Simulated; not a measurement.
# How the conductance of W/AlN/Mo changes with thickness, part 3 of 7

Aim: the conductance of W/AlN/Mo junctions as the barrier thickens. The lower electrode is W bcc(001), the upper one Mo bcc(001); the barrier is AlN zinc blende(001) (Al and Al faces). In the first transport cell, after relaxation, the nearest pair of electrode and barrier is W–Al at 2.82 Å, at a slant, at the lower face and Mo–Al at 2.78 Å, at a slant, at the upper one. All share a net of side 3.17 Å, which strains the lower electrode by +0.0 %, the upper one by +0.6 % and the barrier by +1.9 %, against typed lattice constants near PBE's. The first steps treat the bulk electrodes alone.

PBE DFT, plane waves, PAW files (the session's first sound run).

So far. Step 4 (Relaxing the interfaces): The largest force component on a free atom ends at 0.023 eV/Å. At one or more of this run's solves the program warned of density in the dipole ramp over its bound, where dipole, forces and levels can be off.

## Step 5: Transmission over a wide range of energy

This step: PBE DFT, plane waves, PAW files; ballistic transmission by layer matching between semi-infinite leads.

System of this step: W/AlN/Mo. The cell holds 31 atoms: 11 W, 5 Al, 4 N and 11 Mo. Its edges and angles: a = 3.170 Å, b = 3.170 Å, c = 58.745 Å, α = 90.0°, β = 90.0°, γ = 90.0°. Regions: left electrode, 11 atoms (11 W); barrier, 9 atoms (5 Al and 4 N); right electrode, 11 atoms (11 Mo). Vacuum lies along c.

The relaxed core is set between ideal electrode layers (this cell holds 9 atomic planes between the electrodes; where that differs from the relaxed slab, whole periods were copied in or cut out without a new relaxation), which the solver continues as semi-infinite leads. A wide energy window on a coarse mesh (10×10) shows where the Fermi level lies against the barrier's bands; the projected density of states shows how far the metals' states reach in.

input.yaml reads:

```yaml
crystal:
  lattice:
    - [3.17, 0.0, 0.0]
    - [0.0, 3.17, 0.0]
    - [0.0, 0.0, 58.7448305703]
  atoms:
    - { symbol: W, position: [0.0, 0.0, 0.119159421] }
    - { symbol: W, position: [0.5, 0.5, 0.1463446431] }
    - { symbol: W, position: [0.0, 0.0, 0.1735298652] }
    - { symbol: W, position: [0.5, 0.5, 0.2007150872] }
    - { symbol: W, position: [0.0, 0.0, 0.2279003093] }
    - { symbol: W, position: [0.5, 0.5, 0.2550855313] }
    - { symbol: W, position: [0.0, 0.0, 0.2822707534] }
    - { symbol: W, position: [0.5, 0.5, 0.3094559754] }
    - { symbol: W, position: [0.0, 0.0, 0.3366411975] }
    - { symbol: W, position: [0.5, 0.5, 0.3638264195] }
    - { symbol: W, position: [0.0, 0.0, 0.3885718105] }
    - { symbol: Al, position: [0.5, 0.0, 0.428267561] }
    - { symbol: "N", position: [0.0, 0.0, 0.4476825999] }
    - { symbol: Al, position: [0.0, 0.5, 0.466297071] }
    - { symbol: "N", position: [0.5, 0.5, 0.4843519468] }
    - { symbol: Al, position: [0.5, 0.0, 0.5030116718] }
    - { symbol: "N", position: [0.0, 0.0, 0.5211031032] }
    - { symbol: Al, position: [0.0, 0.5, 0.5397277601] }
    - { symbol: "N", position: [0.5, 0.5, 0.5577731342] }
    - { symbol: Al, position: [0.5, 0.0, 0.5769352829] }
    - { symbol: Mo, position: [0.0, 0.0, 0.6158004322] }
    - { symbol: Mo, position: [0.5, 0.5, 0.6392701863] }
    - { symbol: Mo, position: [0.0, 0.0, 0.6661113411] }
    - { symbol: Mo, position: [0.5, 0.5, 0.6929524958] }
    - { symbol: Mo, position: [0.0, 0.0, 0.7197936506] }
    - { symbol: Mo, position: [0.5, 0.5, 0.7466348053] }
    - { symbol: Mo, position: [0.0, 0.0, 0.77347596] }
    - { symbol: Mo, position: [0.5, 0.5, 0.8003171148] }
    - { symbol: Mo, position: [0.0, 0.0, 0.8271582695] }
    - { symbol: Mo, position: [0.5, 0.5, 0.8539994242] }
    - { symbol: Mo, position: [0.0, 0.0, 0.880840579] }
kpoints:
  mp_grid: { grid: [8, 8, 1] }
scf:
  occupations: { method: fermi_dirac, width: 0.1 }
  max_iter: 150
hamiltonian:
  xc: pbe
output:
  transmission:
    kmesh: [10, 10]
    e_range: [-3, 3]
    de: 0.1
    leads: [[4, 5], [25, 26]]
  dos: { projected: true, e_range: [-6, 5], de: 0.05 }
  write_potential: true
  write_density: true
  volumetric_format: npy
  elf: true
```

Started as:

```console
$ dft run input.yaml --threads 4 --pin off --max-ram 12288MiB --backend cpu --events-out ev --progress --plain --runs-dir out
```

Numbers of over 12 decimals in the logs are rounded to 6 here.

Output:

```text
[...]
Crystal: 31 atoms, lattice volume = 590.321 Å³
Basis set: ecut = 420 eV, 11581 PW (Γ)
Bands: 206, of which v1, the nominal top of the filled ones, is band 172 counted from 1 (171 counted from 0)
Symmetry: 4 space group operations
[...]
k-points: 25 of 64
[...]
SCF iter   1: F=—  HF=-172975.346502 eV  |F-HF|=—  |Δ(HF+E_count)|=         —  Δρ=9.54e-3  dr2=3.31e1  ethr=1.77e-3  ⟨swp⟩=8.2  Hψ=23649  notcnv=0
[...]
SCF iter  10: F=-172975.111825 eV  HF=-172975.111825 eV  |F-HF|=5.20e-8  |Δ(HF+E_count)|=   8.27e-9  Δρ=1.57e-6  dr2=6.54e-8  ethr=2.92e-11  ⟨swp⟩=8.4  Hψ=14539  notcnv=0
SCF 1 converged in 10 iterations: F = -172975.111825 eV  dr2 = 6.54e-8
[...]
transmission: 234 of 2340 steps passed
transmission: 468 of 2340 steps passed
[...]
transmission: 2340 of 2340 steps passed
WARN: The output density's exchange-correlation potential varies sharply where the density is thin. Do not read a vacuum level from v_tot or v_xc, or from such a field of the output density. On a cell that repeats whose density bears no net charge and no dipole along the vacuum's axis use v_es (v_loc + v_h of the components); under efield.dipole_correction with no amplitude use v_es + v_field, which holds any externa [...]
SCF converged after 10 iterations
Free energy (F): -172975.111825 eV
[...]
Internal energy: -172974.528511 eV  (E = F + TS)
E sigma→0 (E₀):  -172974.820168 eV
Entropy (-TS):   -0.583314 eV (-18.817 meV/atom)
Fermi energy:    13.329174 eV
[...]
--- Band table (eV; the first three rows and the last of 25) ---
  k-point 0: bands = [... 168 lower, 12.9177, 12.9267, 13.0144, 13.0500, 13.0616, 13.0713, 13.1593, 13.1997, ... 30 higher]
  k-point 1: bands = [... 168 lower, 13.0692, 13.1301, 13.1979, 13.2308, 13.3020, 13.4039, 13.4107, 13.5191, ... 30 higher]
  k-point 2: bands = [... 168 lower, 13.0411, 13.1191, 13.1334, 13.2276, 13.6269, 13.6803, 13.7169, 13.7177, ... 30 higher]
  k-point 24: bands = [... 168 lower, 14.1345, 14.1703, 14.6338, 14.8513, 14.9354, 14.9540, 15.0274, 15.0937, ... 30 higher]
--- Transmission ---
  basis      : 89 plane waves across, 65 finite elements along
  points     : 36, standing for a mesh of 10 x 10
  energies   : 61 from -3.000000 to 3.000000 eV about the Fermi level, 0.100000 eV apart; the leads are filled to 0.000000 eV, and channels, transmission and decay are at 0.000000 eV
  crystal 0  : W1, at the sites [4, 5], period 1.5970 Å, over 15.97 Å; its Hamiltonian steps by up to 70.7 meV: too much for a lead, lay more layers or, if its atoms are ordered, name the step of that order
    offset         : up to 0.0000 Å between an atom of the period and one for which it stands
    channels       : 1.260000e0 a spin
    conductance    : none, the energies end too early or step too widely for 300 K: set another output.transmission.e_range or a lower de, or, where they end at an eighth of basis.ecutwfc, a higher one
    slowest decay  : 0.0543 /Å at (0.2000, 0.3000)
  crystal 1  : Mo1, at the sites [25, 26], period 1.5768 Å, over 15.77 Å; its Hamiltonian steps by up to 29.6 meV: too much for a lead, lay more layers or, if its atoms are ordered, name the step of that order
[...]
channels       : 1.620000e0 a spin
[...]
slowest decay  : 0.0564 /Å at (0.5000, 0.2000)
  junction   : crystal 0 to crystal 1, 14.88 to 43.77 Å
    transmission   : 3.193545e-4 a spin
[...]
```

Run time: 6.9 min. Hardware: 4 threads of Arm Neoverse V1, shared host; peak memory 4.6 GiB.

This step gave:

```
free energy                                         : -172975.1118 eV
Fermi energy                                        : 13.33 eV
level to which the leads are filled                 : 0 eV from the Fermi level
transmission at the Fermi level (a spin, zone mean) : 3.19e-4
channels of the lower lead                          : 1.26
channels of the upper lead                          : 1.62
potential step in the lower lead                    : 70.7 meV
potential step in the upper lead                    : 29.6 meV
```

One spin. Transmission, zone mean against energy, zero at the Fermi level:

energy (eV), transmission, zone mean and a bar:
```
    -3.00      0.078 ###############
    -2.90      0.155 ##############################
    -2.80      0.067 #############
    -2.70      0.149 #############################
    -2.60      0.069 #############
    -2.40      0.024 #####
    -2.20      0.006 #
    -2.10      0.018 ####
    -2.00      0.010 ##
    -1.80      0.010 ##
    -1.60      0.007 #
    -1.30      0.005 #
    -1.10      0.002 
    -0.90      0.001 
    -0.70      0.001 
    -0.50      0.005 #
    -0.30      0.001 
    -0.10      0.001 
     0.00      0.000 
     0.10      0.003 #
     0.30      0.000 
     0.50      0.000 
     0.70      0.000 
     0.90      0.000 
     1.10      0.000 
     1.30      0.000 
     1.60      0.001 
     1.80      0.003 
     2.00      0.003 
     2.20      0.009 ##
     2.40      0.044 ########
     2.60      0.006 #
     2.80      0.017 ###
     3.00      0.054 ###########
```

One spin. Table of open channels, zone mean by energy, zero at the Fermi level:

| energy (eV) | lower lead | upper lead |
| --- | --- | --- |
| -3.00 | 2.01 | 1.89 |
| -2.70 | 2.03 | 2.33 |
| -2.40 | 1.95 | 1.87 |
| -2.10 | 3.03 | 2.03 |
| -1.90 | 3.27 | 2.47 |
| -1.60 | 2.59 | 3.15 |
| -1.30 | 1.75 | 2.14 |
| -1.00 | 1.38 | 1.9 |
| -0.70 | 1.38 | 1.66 |
| -0.40 | 0.94 | 1.46 |
| -0.10 | 1.18 | 1.7 |
| 0.00 | 1.26 | 1.62 |
| 0.10 | 1.38 | 1.66 |
| 0.40 | 1.78 | 1.98 |
| 0.70 | 1.84 | 2.42 |
| 1.00 | 2.4 | 2.94 |
| 1.30 | 2.68 | 2.74 |
| 1.60 | 2.68 | 2.48 |
| 1.90 | 2.56 | 2.5 |
| 2.10 | 2.44 | 2.3 |
| 2.40 | 2.26 | 2.46 |
| 2.70 | 2.46 | 2.4 |
| 3.00 | 2.58 | 2.08 |

Transmission over k1 and k2. At 0.0000 eV from the Fermi level; zeros and values more than six decades under the largest are shown at that floor.

log10 of the mean of each cell; the least values stand at a floor. Values, 10 rows by 10 columns:
```
-8.3 -8.3 -8.3 -8.3 -6.4 -2.3 -6.4 -8.3 -8.3 -8.3
-8.3 -8.3 -8.3 -8.3 -4.0 -4.4 -4.0 -8.3 -8.3 -8.3
-8.3 -8.3 -8.3 -7.3 -4.4 -8.3 -4.4 -7.3 -8.3 -8.3
-3.5 -5.3 -4.5 -3.2 -3.7 -3.4 -3.7 -3.2 -4.5 -5.3
-2.6 -3.8 -3.9 -8.3 -2.5 -4.1 -2.5 -8.3 -3.9 -3.8
-3.5 -5.3 -4.5 -3.2 -3.7 -3.4 -3.7 -3.2 -4.5 -5.3
-8.3 -8.3 -8.3 -7.3 -4.4 -8.3 -4.4 -7.3 -8.3 -8.3
-8.3 -8.3 -8.3 -8.3 -4.0 -4.4 -4.0 -8.3 -8.3 -8.3
-8.3 -8.3 -8.3 -8.3 -6.4 -2.3 -6.4 -8.3 -8.3 -8.3
-3.9 -8.3 -8.3 -8.3 -2.9 -2.3 -2.9 -8.3 -8.3 -8.3
```
Columns: k1 (b1) from -0.5 to 0.4; rows upwards: k2 (b2) from -0.5 to 0.4.

Open channels of the lower lead over k1 and k2. At 0.0000 eV from the Fermi level.

Values, 10 rows by 10 columns:
```
0.00 0.00 0.00 0.00 1.00 2.00 1.00 0.00 0.00 0.00
0.00 0.00 0.00 0.00 1.00 3.00 1.00 0.00 0.00 0.00
0.00 0.00 0.00 1.00 2.00 2.00 2.00 1.00 0.00 0.00
4.00 1.00 1.00 2.00 4.00 4.00 4.00 2.00 1.00 1.00
4.00 2.00 3.00 2.00 4.00 4.00 4.00 2.00 3.00 2.00
4.00 1.00 1.00 2.00 4.00 4.00 4.00 2.00 1.00 1.00
0.00 0.00 0.00 1.00 2.00 2.00 2.00 1.00 0.00 0.00
0.00 0.00 0.00 0.00 1.00 3.00 1.00 0.00 0.00 0.00
0.00 0.00 0.00 0.00 1.00 2.00 1.00 0.00 0.00 0.00
2.00 0.00 0.00 0.00 4.00 4.00 4.00 0.00 0.00 0.00
```
Columns: k1 (b1) from -0.5 to 0.4; rows upwards: k2 (b2) from -0.5 to 0.4.

Open channels of the upper lead over k1 and k2. At 0.0000 eV from the Fermi level.

Ten even steps from '0' (0.00) to '9' (4.00):
```
5200797002
0000272000
0002555200
9725999527
9975999579
9725999527
0002555200
0000272000
5200797002
5500999005
```
Columns: k1 (b1) from -0.5 to 0.4; rows upwards: k2 (b2) from -0.5 to 0.4.

Projected DOS an atom over height of the atomic layer and energy from the Fermi level. Layers: W W W W W W W W W W W Al N Al N Al N Al N Al Mo Mo Mo Mo Mo Mo Mo Mo Mo Mo Mo; projections on atoms miss part of the total, and the computed bands can run out at the top of the range; a column is the mean of 2 neighbouring layers, the last of those left over.

Values in states/eV, 22 rows by 16 columns, each cell a mean:
```
1.23 0.82 0.98 0.88 0.80 0.64 0.13 0.02 0.01 0.05 0.92 1.55 1.44 1.51 1.72 2.43
0.89 0.67 0.71 0.71 0.62 0.49 0.08 0.01 0.01 0.06 0.65 1.15 1.24 1.07 1.21 1.56
0.96 0.58 0.65 0.61 0.58 0.71 0.11 0.02 0.01 0.09 0.55 0.78 0.94 0.88 0.90 1.58
0.90 0.42 0.55 0.55 0.50 0.70 0.08 0.01 0.02 0.23 0.93 0.90 0.91 0.89 0.69 1.61
1.48 0.47 0.35 0.34 0.39 0.79 0.08 0.02 0.02 0.34 1.01 0.52 0.45 0.47 0.52 2.45
1.31 0.35 0.25 0.31 0.47 1.20 0.07 0.01 0.02 0.26 1.43 0.64 0.53 0.50 0.48 2.11
0.98 0.39 0.36 0.42 0.52 0.84 0.06 0.01 0.03 0.36 1.30 0.70 0.51 0.58 0.63 1.90
0.70 0.54 0.50 0.50 0.65 0.73 0.08 0.02 0.04 0.32 0.91 0.73 0.65 0.72 0.72 1.31
0.98 0.92 0.83 0.85 0.80 0.51 0.08 0.02 0.05 0.30 1.14 1.31 1.43 1.49 1.30 1.54
1.30 1.52 1.53 1.52 1.21 0.69 0.11 0.04 0.06 0.25 1.39 1.53 1.72 1.72 1.40 1.41
1.30 1.43 1.63 1.57 1.33 0.80 0.13 0.09 0.14 0.24 1.29 1.05 1.09 1.06 1.19 1.36
1.23 1.01 0.91 0.95 1.15 0.78 0.16 0.36 0.62 0.65 1.45 0.99 1.11 1.06 1.38 1.34
1.59 1.53 1.51 1.50 1.39 0.68 0.35 0.88 1.05 0.88 1.61 1.66 1.68 1.71 1.80 0.97
0.88 1.44 1.58 1.49 1.54 0.73 0.60 0.91 1.03 0.66 1.35 1.70 1.82 1.70 1.93 1.30
0.55 0.91 1.19 1.17 1.00 0.47 0.80 0.97 0.83 0.81 1.07 0.91 0.66 0.71 1.02 0.89
1.27 0.62 0.46 0.54 0.72 0.48 0.76 0.84 0.74 0.51 1.09 1.55 1.60 1.62 1.49 0.52
1.00 0.67 0.49 0.54 0.85 0.61 0.62 0.62 0.49 0.58 0.81 1.21 1.24 1.14 1.21 0.37
0.56 1.03 1.03 0.95 1.00 0.35 0.52 0.49 0.30 0.50 0.86 1.35 1.20 1.33 1.21 0.30
0.61 1.08 1.15 1.13 1.01 0.41 0.55 0.43 0.44 0.65 0.55 0.97 1.11 1.02 0.58 0.14
0.48 0.87 0.83 0.86 0.83 0.33 0.45 0.34 0.28 0.44 0.17 0.26 0.25 0.23 0.20 0.05
0.39 0.70 0.65 0.64 0.66 0.38 0.42 0.25 0.20 0.25 0.09 0.15 0.17 0.15 0.14 0.04
0.29 0.60 0.67 0.65 0.56 0.26 0.37 0.32 0.44 0.58 0.09 0.11 0.11 0.10 0.09 0.02
```
Columns: height of the atomic layer (Å) from 7.8 to 51.7 (not evenly spaced); rows upwards: energy from the Fermi level (eV) from -6 to 1.45.

ELF in the ca plane at fractional y = 0.000, with atoms of W and Al and N and Mo within 0.2 Å of it. It is the smooth field of the valence electrons, not physical close to the nuclei.

Values, 5 rows by 16 columns, each cell a mean:
```
0.33 0.41 0.55 0.33 0.40 0.56 0.34 0.42 0.72 0.67 0.13 0.20 0.78 0.67 0.28 0.16
0.46 0.35 0.27 0.42 0.37 0.28 0.61 0.24 0.61 0.29 0.08 0.09 0.47 0.48 0.08 0.13
0.44 0.45 0.35 0.43 0.46 0.34 0.76 0.15 0.20 0.08 0.08 0.07 0.12 0.17 0.04 0.11
0.44 0.34 0.37 0.39 0.35 0.39 0.51 0.34 0.76 0.44 0.08 0.13 0.66 0.63 0.12 0.14
0.29 0.42 0.46 0.31 0.42 0.46 0.30 0.39 0.58 0.69 0.16 0.21 0.73 0.58 0.34 0.16
```
Columns run along c (16.0 Å, from fractional 0.30 to 0.57 of the cell), rows up along a (3.2 Å). Atoms in or near the plane, at fractional coordinates: W at (0.34, 0.00), W at (0.39, 0.00), Al at (0.43, 0.50), N at (0.45, 0.00), Al at (0.50, 0.50), N at (0.52, 0.00).

Valence density in the ca plane at fractional y = 0.000, with atoms of W and Al and N and Mo within 0.2 Å of it. It is the smooth field of the valence electrons, not physical close to the nuclei.

Ten even steps from '0' (0.0 e/Å³) to '9' (5.0 e/Å³), each cell a mean:
```
79961000289941001699720000146520000000146410
24420000135410000244200000012100000000122100
00000000000000000000000000000000000000000000
00000000000000000000000000000000000000000000
00000000000000000000000000000000000000000000
11110000012100000112100000011000000000011000
58841000158730001488510000124310000000134310
89971000398951001799820000157620000000157520
```
Columns run along c (16.0 Å, from fractional 0.27 to 0.54 of the cell), rows up along a (3.2 Å). Atoms in or near the plane, at fractional coordinates: W at (0.28, 0.00), W at (0.34, 0.00), W at (0.39, 0.00), Al at (0.43, 0.50), N at (0.45, 0.00), Al at (0.50, 0.50), N at (0.52, 0.00).

Electrostatic potential energy in the ca plane at fractional y = 0.000, with atoms of W and Al and N and Mo within 0.2 Å of it. With pseudopotentials it is smooth inside the atoms' cores, unlike the true potential.

Ten even steps from '0' (-62 eV) to '9' (16 eV), each cell a mean:
```
99999999832599999999998510048986100489984001
99999888887999999888899854479998534799997535
99999777789999999777789988899999888999999888
99998789879999998789879999999999999999999999
99998788779999998788789999999999999999999999
99999877789999999877789876789999767899998767
99999999865799999999999631268997312589986212
89999999720499999999998400048985000379983000
```
Columns run along c (16.0 Å, from fractional 0.46 to 0.73 of the cell; values clipped at the 3rd and 97th percentile), rows up along a (3.2 Å). Atoms in or near the plane, at fractional coordinates: Al at (0.50, 0.50), N at (0.52, 0.00), Al at (0.58, 0.50), Mo at (0.62, 0.00), Mo at (0.67, 0.00), Mo at (0.72, 0.00).

At the Fermi level the transmission is 3.2e-4, as a zone mean for one spin on this coarse mesh. At the Fermi level the layers of this cell's barrier hold from 0.0080 to 0.67 states an eV and atom. In the worse lead the potential repeats within 71 meV, which the program flags as too much for a lead, so G carries that doubt.

[end of part 3 of 7]

[Logs are printed without paths, hosts, clocks, repeated set-up lines and the standing remarks that a program may print on its own settings, such as how far it seeks lower states.]

[Hosts, paths, dates, database ids (printed as entryN), source tags and the programs' standing remarks are cut or masked in the printed files.]
